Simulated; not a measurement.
## CaF$_{2}$, a cell with some sites substituted

```
CELL_PARAMETERS angstrom
-0.06325 2.78417 2.69583
2.71954 -0.09802 2.73060
2.72841 2.82782 -0.10690
ATOMIC_POSITIONS crystal
Ca 0.07464 0.97169 0.96428
F 0.32449 0.18588 0.21258
F 0.78445 0.74103 0.75531
```

The numbers come from plane-wave PAW DFT: r2SCAN, no spin polarisation, 500 eV, 6×6×6 Γ-centred k points, fermi-dirac occupations (width 0.1008 eV). Nothing was relaxed.

**Question.** What is the formation energy?

**Answer.** -4.16 eV an atom against the elements' usual phases (free molecules for gases, crystals otherwise, with no correction for O₂ or N₂), so it is bound against them; other compounds may still compete. Relaxing would lower it.

**Question.** Is the cell too large or too small?

**Answer.** The pressure is -3.2 GPa (compression positive), so with the atoms held at these fractions the cell would first shrink; the forces are large, so a full relaxation may end otherwise. The principal stresses -8.2, -2.5, 1.2 GPa differ, so its shape would change too.

**Question.** Which atom feels the largest force, and which way?

**Answer.** The largest is on F2: 1.09 eV/Å, components (1.02, 0.22, 0.33). It makes 144° with the line to a nearest neighbour, Ca1 at 2.23 Å, pointing away from it.

**Question.** Is there a gap, and of what kind?

**Answer.** The gap is 7.29 eV, indirect (the least direct gap found is 7.47 eV). A semilocal functional usually gives too small a gap.

Origin: a cell with some sites substituted, so it need not be a known compound.

Timing: the run behind this (3 atoms in its input) took 45 s on 2 threads (processor not recorded). The program was a development build.
